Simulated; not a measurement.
All numbers below come from an electronic-structure code, DFT PBE, scalar-relativistic, plane waves, PAW. Cutoff 420 eV, Γ-centred meshes of about 0.25 Å⁻¹ or finer for metals and 0.3 Å⁻¹ for insulators (2π included), Gaussian smearing. No spin polarisation.

This relaxed Si₇P cell comes from a structure search over trial cells.

```cif
data_structure
_symmetry_space_group_name_H-M 'P-3m1'
_symmetry_Int_Tables_number 164
_cell_length_a 3.7929
_cell_length_b 3.7929
_cell_length_c 27.4105
_cell_angle_alpha 90.000
_cell_angle_beta 90.000
_cell_angle_gamma 120.000
_cell_volume 341.49
loop_
_atom_site_label
_atom_site_type_symbol
_atom_site_symmetry_multiplicity
_atom_site_Wyckoff_symbol
_atom_site_fract_x
_atom_site_fract_y
_atom_site_fract_z
_atom_site_occupancy
Si1 Si 2 c 0.00000 0.00000 0.30536 1
Si2 Si 2 c 0.00000 0.00000 0.39121 1
Si3 Si 2 d 0.66667 0.33333 0.27559 1
Si4 Si 2 d 0.33333 0.66667 0.15937 1
Si5 Si 2 d 0.66667 0.33333 0.18925 1
Si6 Si 2 c 0.00000 0.00000 0.04315 1
Si7 Si 2 d 0.33333 0.66667 0.07306 1
P1 P 2 d 0.33333 0.66667 0.42512 1
```

Question: Is this structure dynamically stable?

Answer: As far as tested, yes. The phonons on a 2×2×1 q mesh of the computed 16-atom cell show no imaginary mode. After random moves of the atoms it relaxes back. The optical modes at Γ run from 32 to 518 cm⁻¹ without the long-range field that lifts LO modes in polar insulators. Around Si on its first site lie 4 Si at 2.34–2.35 Å; Si on its second site is surrounded by 1 Si at 2.35 Å and 3 P at 2.38 Å; Si on its third site is surrounded by 4 Si at 2.34–2.37 Å; P is surrounded by 3 Si at 2.38 Å; 4 more sites not described.

Weakly bound directions are ill-defined at this level, which has no dispersion term.

Wall-clock times, where recorded: PBE cell relaxation (16 atoms), 43 s on one thread; PBE phonon run, 20 min on 3 threads. They ran on Intel Xeon Platinum 8488C (Sapphire Rapids). Launch command of the longer: `dft run input.yaml --threads 3 --pin off --max-ram 7680MiB --backend cpu --events-out ev --progress --plain --runs-dir out`. Each time covers all that its run computed. The hosts were shared, and the program was a development build.
